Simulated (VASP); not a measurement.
# SrO: molecular dynamics at constant pressure, by LANGEVIN_GAMMA_L and PMASS

SrO, Fm-3m (no. 225), 216 atoms in the cell. PBE, molecular dynamics; PAW potentials Sr_sv, O (PBE set).

| LANGEVIN_GAMMA_L | PMASS | Mean volume (Å³/atom) | Mean temperature of atoms and cell together (K) | Standard error of the mean temperature (K) | Relative fluctuation of the kinetic energy | Canonical value of that fluctuation |
|---|---|---|---|---|---|---|
| 5 | 5 | 18.038 | 498 | 3.4 | 0.058 | 0.056 |
| 5 | 100 | 18.036 | 498 | 3.1 | 0.058 | 0.056 |
| 5 | 1000 | 18.034 | 498 | 3.1 | 0.059 | 0.056 |
| 5 | 10000 | 18.031 | 498 | 3.5 | 0.057 | 0.056 |
| 1 | 500 | 18.037 | 497 | 3.0 | 0.057 | 0.056 |
| 50 | 500 | 18.030 | 497 | 2.8 | 0.057 | 0.056 |

Limits: the forces come from a machine-learned force field (ML_FF) trained on 16 atoms, 2x2x2 mesh in a run that isn't shown, not from a calculation at each step.

## Input of the first row

INCAR:
```
SYSTEM = SrO
ML_LMLFF = .TRUE.
ML_MODE = run
IBRION = 0
ISYM = 0
ML_OUTBLOCK = 10
TEBEG = 500
TEEND = 500
MDALGO = 3
ISIF = 3
LANGEVIN_GAMMA = 5 5
LANGEVIN_GAMMA_L = 5
PMASS = 5
NSW = 20000
POTIM = 1.0
RANDOM_SEED = 938 0 0
```

KPOINTS:
```
k-points
0
Gamma
  1 1 1
```

POSCAR:
```
SrO
1.0
   15.3978000000      0.0000000000      0.0000000000
    0.0000000000     15.3978000000      0.0000000000
    0.0000000000      0.0000000000     15.3978000000
Sr O
108 108
Direct
    0.1666666667      0.0000000000      0.0000000000
    0.1666666667      0.0000000000      0.3333333333
    0.1666666667      0.0000000000      0.6666666667
    0.1666666667      0.3333333333      0.0000000000
    0.1666666667      0.3333333333      0.3333333333
    0.1666666667      0.3333333333      0.6666666667
    0.1666666667      0.6666666667      0.0000000000
    0.1666666667      0.6666666667      0.3333333333
    0.1666666667      0.6666666667      0.6666666667
    0.5000000000      0.0000000000      0.0000000000
    0.5000000000      0.0000000000      0.3333333333
    0.5000000000      0.0000000000      0.6666666667
    0.5000000000      0.3333333333      0.0000000000
    0.5000000000      0.3333333333      0.3333333333
    0.5000000000      0.3333333333      0.6666666667
    0.5000000000      0.6666666667      0.0000000000
    0.5000000000      0.6666666667      0.3333333333
    0.5000000000      0.6666666667      0.6666666667
    0.8333333333      0.0000000000      0.0000000000
    0.8333333333      0.0000000000      0.3333333333
    0.8333333333      0.0000000000      0.6666666667
    0.8333333333      0.3333333333      0.0000000000
    0.8333333333      0.3333333333      0.3333333333
    0.8333333333      0.3333333333      0.6666666667
    0.8333333333      0.6666666667      0.0000000000
    0.8333333333      0.6666666667      0.3333333333
    0.8333333333      0.6666666667      0.6666666667
    0.1666666667      0.1666666667      0.1666666667
    0.1666666667      0.1666666667      0.5000000000
    0.1666666667      0.1666666667      0.8333333333
    0.1666666667      0.5000000000      0.1666666667
    0.1666666667      0.5000000000      0.5000000000
    0.1666666667      0.5000000000      0.8333333333
    0.1666666667      0.8333333333      0.1666666667
    0.1666666667      0.8333333333      0.5000000000
    0.1666666667      0.8333333333      0.8333333333
    0.5000000000      0.1666666667      0.1666666667
    0.5000000000      0.1666666667      0.5000000000
    0.5000000000      0.1666666667      0.8333333333
    0.5000000000      0.5000000000      0.1666666667
    0.5000000000      0.5000000000      0.5000000000
    0.5000000000      0.5000000000      0.8333333333
    0.5000000000      0.8333333333      0.1666666667
    0.5000000000      0.8333333333      0.5000000000
    0.5000000000      0.8333333333      0.8333333333
    0.8333333333      0.1666666667      0.1666666667
    0.8333333333      0.1666666667      0.5000000000
    0.8333333333      0.1666666667      0.8333333333
    0.8333333333      0.5000000000      0.1666666667
    0.8333333333      0.5000000000      0.5000000000
    0.8333333333      0.5000000000      0.8333333333
    0.8333333333      0.8333333333      0.1666666667
    0.8333333333      0.8333333333      0.5000000000
    0.8333333333      0.8333333333      0.8333333333
    0.0000000000      0.0000000000      0.1666666667
    0.0000000000      0.0000000000      0.5000000000
    0.0000000000      0.0000000000      0.8333333333
    0.0000000000      0.3333333333      0.1666666667
    0.0000000000      0.3333333333      0.5000000000
    0.0000000000      0.3333333333      0.8333333333
    0.0000000000      0.6666666667      0.1666666667
    0.0000000000      0.6666666667      0.5000000000
    0.0000000000      0.6666666667      0.8333333333
    0.3333333333      0.0000000000      0.1666666667
    0.3333333333      0.0000000000      0.5000000000
    0.3333333333      0.0000000000      0.8333333333
    0.3333333333      0.3333333333      0.1666666667
    0.3333333333      0.3333333333      0.5000000000
    0.3333333333      0.3333333333      0.8333333333
[... 95 lines left out ...]
    0.1666666667      0.0000000000      0.8333333333
    0.1666666667      0.3333333333      0.1666666667
    0.1666666667      0.3333333333      0.5000000000
    0.1666666667      0.3333333333      0.8333333333
    0.1666666667      0.6666666667      0.1666666667
    0.1666666667      0.6666666667      0.5000000000
    0.1666666667      0.6666666667      0.8333333333
    0.5000000000      0.0000000000      0.1666666667
    0.5000000000      0.0000000000      0.5000000000
    0.5000000000      0.0000000000      0.8333333333
    0.5000000000      0.3333333333      0.1666666667
    0.5000000000      0.3333333333      0.5000000000
    0.5000000000      0.3333333333      0.8333333333
    0.5000000000      0.6666666667      0.1666666667
    0.5000000000      0.6666666667      0.5000000000
    0.5000000000      0.6666666667      0.8333333333
    0.8333333333      0.0000000000      0.1666666667
    0.8333333333      0.0000000000      0.5000000000
    0.8333333333      0.0000000000      0.8333333333
    0.8333333333      0.3333333333      0.1666666667
    0.8333333333      0.3333333333      0.5000000000
    0.8333333333      0.3333333333      0.8333333333
    0.8333333333      0.6666666667      0.1666666667
    0.8333333333      0.6666666667      0.5000000000
    0.8333333333      0.6666666667      0.8333333333
    0.1666666667      0.1666666667      0.0000000000
    0.1666666667      0.1666666667      0.3333333333
    0.1666666667      0.1666666667      0.6666666667
    0.1666666667      0.5000000000      0.0000000000
    0.1666666667      0.5000000000      0.3333333333
    0.1666666667      0.5000000000      0.6666666667
    0.1666666667      0.8333333333      0.0000000000
    0.1666666667      0.8333333333      0.3333333333
    0.1666666667      0.8333333333      0.6666666667
    0.5000000000      0.1666666667      0.0000000000
    0.5000000000      0.1666666667      0.3333333333
    0.5000000000      0.1666666667      0.6666666667
    0.5000000000      0.5000000000      0.0000000000
    0.5000000000      0.5000000000      0.3333333333
    0.5000000000      0.5000000000      0.6666666667
    0.5000000000      0.8333333333      0.0000000000
    0.5000000000      0.8333333333      0.3333333333
    0.5000000000      0.8333333333      0.6666666667
    0.8333333333      0.1666666667      0.0000000000
    0.8333333333      0.1666666667      0.3333333333
    0.8333333333      0.1666666667      0.6666666667
    0.8333333333      0.5000000000      0.0000000000
    0.8333333333      0.5000000000      0.3333333333
    0.8333333333      0.5000000000      0.6666666667
    0.8333333333      0.8333333333      0.0000000000
    0.8333333333      0.8333333333      0.3333333333
    0.8333333333      0.8333333333      0.6666666667
```

Commands:
```
cat potpaw_PBE.64/Sr_sv/POTCAR potpaw_PBE.64/O/POTCAR > POTCAR
cp ../ML_FF ML_FF
mpirun -np 8 vasp_std > vasp.out
```

Changes of the last row against the first:
```
- LANGEVIN_GAMMA_L = 5
- PMASS = 5
+ LANGEVIN_GAMMA_L = 50
+ PMASS = 500
```

VASP 6.6.1 took 312 s on 8 cores (Intel Xeon Platinum 8259CL @ 2.50GHz (Skylake/Cascade Lake)), a shared host.
